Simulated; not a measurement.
## AlPPb5: from a trial structure to a relaxed crystal

All numbers below come from DFT PBE, scalar-relativistic, plane waves, PAW. Cutoff 420 eV, Γ-centred k mesh, Gaussian smearing, no spin polarisation in the final step.

The start puts AlPPb5 on the sites of a reported TbIn5Rh cell (P4/mmm, No. 123), with Al in place of Tb, P in place of Rh, Pb in place of In, at a guessed volume.

```yaml
crystal:
  lattice:
    - [4.87132, 0.00000, 0.00000]
    - [0.00000, 4.87132, 0.00000]
    - [0.00000, 0.00000, 7.87565]
  atoms:
    - { symbol: Al, position: [0.00000, 0.00000, 0.00000] }
    - { symbol: P, position: [0.00000, 0.00000, 0.50000] }
    - { symbol: Pb, position: [0.50000, 0.50000, 0.00000] }
    - { symbol: Pb, position: [0.00000, 0.50000, 0.30190] }
    - { symbol: Pb, position: [0.50000, 0.00000, 0.30190] }
    - { symbol: Pb, position: [0.00000, 0.50000, 0.69810] }
    - { symbol: Pb, position: [0.50000, 0.00000, 0.69810] }
```

Cell and atoms relax at zero pressure; the relaxation can't lower the symmetry of the start. After a coarse first stage the cell is made exact in the group found at 0.06 Å.

The zero of energy is the elements' standard structures at the same level; no fitted shifts are applied.

**Question.** What does it relax into?

**Answer.** It keeps P4/mmm (No. 123). Conventional cell: a = 4.844 Å, c = 8.764 Å. Al is coordinated by 12 Pb at 3.42–3.47 Å; P is coordinated by 8 Pb at 3.07 Å; Pb on Wyckoff site c (1 atom of the primitive cell) is coordinated by 4 Al at 3.42 Å and 8 Pb at 3.47 Å; Pb on Wyckoff site i (4 atoms of the primitive cell) has 2 P at 3.07 Å, 6 Pb at 3.42–3.47 Å, 2 Al at 3.47 Å and 1 Pb at 3.79 Å.

```xyz
7
Lattice="4.8436 0.0000 0.0000 0.0000 4.8436 0.0000 0.0000 0.0000 8.7640" Properties=species:S:1:pos:R:3 pbc="T T T"
Al    0.0000    0.0000    0.0000
P     0.0000    0.0000    4.3820
Pb    2.4218    2.4218    0.0000
Pb    0.0000    2.4218    2.4883
Pb    2.4218    0.0000    2.4883
Pb    0.0000    2.4218    6.2757
Pb    2.4218    0.0000    6.2757
```

**Question.** What are its volume, energy, density and gap?

**Answer.** The volume per atom is 29.37 Å³. The density is 8.84 g/cm³. The energy over the elements is 0.19 eV/atom and the gap on the 8×8×6 mesh is 0 eV (a metal).

The final run used a 8×8×6 mesh on its 7-atom cell and 0.10 eV smearing. The k mesh leaves about 4 meV/atom of noise in metals. Spin–orbit coupling is left out. A structure relaxed within its symmetry needn't be a true minimum.

Cost: 3 runs of about 2.9 core-minutes in all, on Arm Neoverse V2 (shared hosts).